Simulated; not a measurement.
Trial structure of Sc₂BN, not yet relaxed:

```yaml
crystal:
  lattice:
    - [3.22059, 0.00000, 0.00000]
    - [-1.61029, 2.78911, 0.00000]
    - [0.00000, 0.00000, 5.50363]
  atoms:
    - { symbol: Sc, position: [0.66667, 0.33333, 0.77636] }
    - { symbol: Sc, position: [0.33333, 0.66667, 0.22364] }
    - { symbol: B, position: [0.00000, 0.00000, 0.50000] }
    - { symbol: N, position: [0.00000, 0.00000, 0.00000] }
```

Theory: DFT PBE, scalar-relativistic, plane waves, PAW. Plane waves to 420 eV, a k mesh through Γ of 6×6×4 on the computed 4-atom cell and Gaussian smearing (0.10 eV); no spin polarisation.

Energies over the elements count from the elements' standard structures at the same level (N₂ as a molecule), with no fitted energy shifts.

Question: Estimate its pressure, forces and energy as it stands.

Answer: The pressure is 8.1 GPa (the mean over three directions, positive in compression), the largest force is 0.34 eV/Å, and the energy is −0.70 eV/atom against the elements. The shortest distance is 2.23 Å.

Question: How much does it gain on relaxing, and where does it end?

Answer: Relaxing gains under 0.1 eV/atom (the start's value is from the coarse mesh, so the gain is rough) in 15 ionic steps and ends at −0.74 eV/atom on the finer mesh. The symmetry stays P-3m1 (No. 164). The volume per atom grows by 5.4 %, from 12.4 to 13.0 Å³. The shortest distance goes from 2.23 Å (Sc–N) to 2.25 Å (Sc–N). Conventional cell: a = 3.178 Å, c = 5.959 Å. Sc has 3 N at 2.25 Å and 3 B at 2.49 Å; B has 6 Sc at 2.49 Å, 2 N at 2.98 Å and 6 B at 3.18 Å; N has 6 Sc at 2.25 Å and 2 B at 2.98 Å.

The last run used an 18×18×8 mesh (in the run's order of axes) for its 4-atom cell and Gaussian smearing of 0.10 eV. The relaxation can't lower the symmetry of the start. Symmetry constrained the relaxation, so the result can be a saddle point. Another cell of Sc2BN relaxed alike, in R-3m, lies 138 meV/atom lower, so this cell isn't the stable form at this level.

Wall times with 4 atoms in the input, where recorded: PBE single point (3 runs), 2.8 to 10 s each; PBE cell relaxation (3 runs), 28 s to 4.1 min each. They ran on one thread of Intel Xeon at 2.5 GHz (Skylake/Cascade Lake). Launch command: `dft run input.yaml --threads 1 --pin off --max-ram 2560MiB --backend cpu --events-out ev --progress --plain --runs-dir out`. Each time covers all that its run computed. The hosts were shared, and the program was a development build.
